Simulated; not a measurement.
Here is a calculation.

The input input.yaml:

```yaml
crystal:
  lattice:
    - [0.0, 3.05006681, 3.05006681]
    - [3.05006681, 0.0, 3.05006681]
    - [3.05006681, 3.05006681, 0.0]
  atoms:
    - { symbol: Ti, position: [0.5, 0.5, 0.5] }
    - { symbol: Te, position: [0.0, 0.0, 0.0] }
hamiltonian:
  xc: pbe
  pseudopotentials: { kind: paw }
  hubbard: { sites: [{ species: Ti, l: d, u_eff: 3.0 }] }
kpoints:
  mp_grid: { grid: [8, 8, 8] }
scf:
  occupations: { method: fermi_dirac, width: 0.05 }
output:
  forces: true
  stress: true
  eigenvalues: true
  write_density: true
  write_potential: true
  elf: true
  volumetric_format: npy
```

Potentials or basis: built-in PAW.

Command:

```console
$ dft run input.yaml --threads 2 --pin off --max-ram 5632MiB --backend cpu --events-out ev --progress --plain --runs-dir out
```

(1) Predict the band gap on the k mesh.

(2) Estimate the pressure.

Results:

(1) none (metal or under the smearing width).

(2) -8.4 GPa.

Caveat: U without spin polarisation on a metal has little footing; the U is typed as a test and isn't derived for this compound.

Run time: the PBE+U single point behind this (2 atoms in its input) took 1.9 s of wall time on 2 threads of Arm Neoverse V2, with a peak memory of 0.36 GiB. The host was shared, and the program was a development build.
